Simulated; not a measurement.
**LaPd$_{3}$ under several functionals and dispersion corrections (calculated)**

Starting cell:

```xyz
4
Lattice="4.2280 0.0000 0.0000 0.0000 4.2280 0.0000 0.0000 0.0000 4.2280" Properties=species:S:1:pos:R:3 pbc="T T T"
La    0.0000    0.0000    0.0000
Pd    0.0000    2.1140    2.1140
Pd    2.1140    2.1140    0.0000
Pd    2.1140    0.0000    2.1140
```

Plane waves and PAW, scalar-relativistic (no spin–orbit coupling), 6×6×6 k-mesh. No spin polarisation. In the setting of the table the starting cell (space group Pm-3m) has 4.228 × 4.228 × 4.228 Å. Each functional was followed to zero pressure by scaling the cell, shape and atoms held, then fitted over four more volumes within ±4 % of it.

**Question.** Order the functionals by equilibrium volume, smallest first.
A. revPBE
B. PBE + D3(BJ)-ATM
C. revPBE + D3(BJ)
D. BLYP + D3(BJ)
E. PBEsol + D3(BJ)

**Answer.** E (17.17 Å³/atom), C (17.78 Å³/atom), D (18.21 Å³/atom), B (18.32 Å³/atom), A (19.42 Å³/atom).

**Question.** What are the cells and stiffnesses?

**Answer.** 
```json
{"functional": "PBEsol + D3(BJ)", "V0 (Å³/atom)": "17.17", "cell": "4.094 × 4.094 × 4.094 Å", "B0 (GPa)": "146", "B′ from the pressures": "4.8", "gap on the mesh": "zero (metallic on this mesh)", "cutoff (eV)": "420"}
{"functional": "revPBE", "V0 (Å³/atom)": "19.42", "cell": "4.266 × 4.266 × 4.266 Å", "B0 (GPa)": "100", "B′ from the pressures": "4.9", "gap on the mesh": "zero (metallic on this mesh)", "cutoff (eV)": "420"}
{"functional": "revPBE + D3(BJ)", "V0 (Å³/atom)": "17.78", "cell": "4.143 × 4.143 × 4.143 Å", "B0 (GPa)": "127", "B′ from the pressures": "4.9", "gap on the mesh": "zero (metallic on this mesh)", "cutoff (eV)": "420"}
{"functional": "PBE + D3(BJ)-ATM", "V0 (Å³/atom)": "18.32", "cell": "4.184 × 4.184 × 4.184 Å", "B0 (GPa)": "121", "B′ from the pressures": "4.8", "gap on the mesh": "zero (metallic on this mesh)", "cutoff (eV)": "420"}
{"functional": "BLYP + D3(BJ)", "V0 (Å³/atom)": "18.21", "cell": "4.176 × 4.176 × 4.176 Å", "B0 (GPa)": "125", "B′ from the pressures": "4.9", "gap on the mesh": "zero (metallic on this mesh)", "cutoff (eV)": "420"}
```

The volumes span 13.1 %, from PBEsol + D3(BJ) to revPBE, and the stiffness falls as the cell grows. Pairwise dispersion terms leave out the screening by a metal's electrons, and so tend to pull metals in too far. Adding D3(BJ) to revPBE pulls the cell in by 8.4 %.

Caveats: the cell was built on a prototype listed for this compound, which may not be its ambient form.

Points behind the fit for revPBE:

| V (Å³/atom) | E − Emin (meV/atom) | P (GPa) |
| --- | --- | --- |
| 18.637 | 10.58 | 4.50 |
| 19.025 | 2.56 | 2.12 |
| 19.413 | 0.00 | 0.00 |
| 19.802 | 2.28 | -1.87 |
| 20.190 | 8.84 | -3.54 |

The equilibrium volume follows the balance between each functional's semilocal bonding and its added attraction. PBEsol already favours compact solids, so a dispersion term on top gives the smallest cell, whereas revPBE alone binds weakly and gives the largest. BLYP normally expands metals strongly, so its intermediate volume probably reflects a large compensating correction rather than a better account of the La–Pd and Pd–Pd bonding.

Stiffness rises with contraction in every row, as expected when stronger d-orbital overlap meets steeper short-range repulsion. Contraction is not the whole story, though. Compressing plain revPBE to 17.78 Å³/atom would, judging by its B′, stiffen it well beyond the 127 GPa found with D3(BJ). The attractive term therefore shrinks the cell but probably lowers the curvature at fixed volume.

The absence of a gap in all five calculations fits an intermetallic with hybridised La and Pd d states. Agreement in volume between two functionals, as for BLYP and PBE with their corrections, does not establish that they describe this bonding equally well.

Timing: 30 of the runs behind this (inputs of 4 atoms) needed 0.97 to 1.2 s of wall time each (median 1.1 s), on 4 threads of Arm Neoverse V1. Launch command: `dft run input.yaml --threads 4 --pin off --max-ram 6144MiB --backend cpu --events-out ev --progress --plain --runs-dir out`. The hosts were shared, so the times are rough. The program was a development build.
